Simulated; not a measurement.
**Ba2HfC2: competing structures**

Theory: DFT PBE, scalar-relativistic, plane waves, PAW. All cells share a 420 eV cutoff and Γ-centred k meshes spaced at most about 0.3 Å⁻¹ (about 0.25 or finer for metals, 2π included). No spin polarisation.

The zero of energy is the elements' standard structures at the same level; no fitted shifts are applied.

These are static total energies at zero pressure. Only the structures computed here compete, so a lower one can exist. Spin–orbit coupling, which can matter for Hf, is left out. The reference form of C is held partly by dispersion forces, which this level lacks.

Invented guesses were relaxed alike, and ends that match in structure were merged. ΔE counts from the first row. Coordination counts C atoms around Ba and Hf (those within 1.25 times the shortest such distance or 1.15 times the sum of covalent radii, 1.27 where that leaves under three; a plus sign parts nearer from farther groups; the shortest distance is added where it exceeds 1.18 times the sum of covalent radii). The ends were matched against large subsets of the Crystallography Open Database and the Materials Project, so a missing match doesn't prove that a structure is unreported.

| # | reached from | type and space group | atoms | Å³/atom | coordination | ΔE (meV/atom) | gap on mesh (eV) | in databases |
| --- | --- | --- | --- | --- | --- | --- | --- | --- |
| 1 | Pr2SbO2 type (C2/m) | C2/m (No. 12) | 5 | 25.8 | Ba 4, Hf 4 | 0 | 0.00 | no match |
| 2 | Cs2PdC2 type (P-3m1) | P-3m1 (No. 164) | 5 | 27.1 | Ba 3+3, Hf 2 | 122 | 0.00 | no match |
| 3 | random cell | P6/mmm (No. 191) | 10 | 27.8 | Ba 2, Hf 3 | 565 | 0.00 | no match |
| 4 | LaMg2Si2 type (P4/mmm) | P4/mmm (No. 123) | 5 | 26.0 | Ba 4, Hf 8 from 3.7 Å | 773 | 0.00 | no match |
| 5 | HoSi2Pt2 type (I4/mmm) | I4/mmm (No. 139) | 5 | 24.9 | Ba 4, Hf 8 from 3.6 Å | 1720 | 0.00 | no match |
| 6 | random cell | P6/mmm (No. 191) | 5 | 31.7 | Ba 2, Hf 12 from 4.3 Å | 2657 | 0.00 | no match |

The lowest: Space group C2/m (No. 12), monoclinic, a = 9.644 Å, b = 6.271 Å, c = 4.259 Å, β = 90.7°. Ba has 2 C at 2.97 Å, 2 C at 3.18 Å, 3 Ba at 3.43–3.44 Å, 2 Hf at 3.76–3.77 Å, 4 Hf at 4.13–4.20 Å and 2 C at 4.21 Å; around Hf lie 4 C at 2.25 Å, 4 Ba at 3.76–3.77 Å and 8 Ba at 4.13–4.20 Å; around C lie 1 C at 1.42 Å, 2 Hf at 2.25 Å, 2 Ba at 2.97 Å and 2 Ba at 3.18 Å. Its energy over the elements is +0.19 eV/atom. It can't be a ground state, since the elements alone are lower. An observed structure of this formula, if there is one, may be missing.

```cif
data_structure
_symmetry_space_group_name_H-M 'C2/m'
_symmetry_Int_Tables_number 12
_cell_length_a 9.6437
_cell_length_b 6.2714
_cell_length_c 4.2595
_cell_angle_alpha 90.000
_cell_angle_beta 90.679
_cell_angle_gamma 90.000
_cell_volume 257.59
loop_
_atom_site_label
_atom_site_type_symbol
_atom_site_symmetry_multiplicity
_atom_site_Wyckoff_symbol
_atom_site_fract_x
_atom_site_fract_y
_atom_site_fract_z
_atom_site_occupancy
Ba1 Ba 4 i 0.32181 0.00000 0.51167 1
Hf1 Hf 2 a 0.00000 0.00000 0.00000 1
C1 C 4 h 0.50000 0.61326 0.50000 1
```

The second: Space group P-3m1 (No. 164), trigonal, a = 5.235 Å, c = 5.706 Å. Ba has 3 C at 3.03 Å, 3 C at 3.39 Å, 3 Ba at 3.48 Å and 3 Hf at 3.62 Å; Hf is surrounded by 2 C at 2.18 Å, 2 C at 3.53 Å and 6 Ba at 3.62 Å; around C lie 1 C at 1.35 Å, 1 Hf at 2.18 Å, 3 Ba at 3.03 Å and 3 Ba at 3.39 Å. Counting C atoms around Ba and Hf, the first has Ba 4, Hf 4 and the second has Ba 3+3, Hf 2. The first and the second both hold C–C pairs. Cells relaxed within their symmetry can be saddle points. Some structure types and database cells were kept out of the candidates from the start, so a known form may be missing.
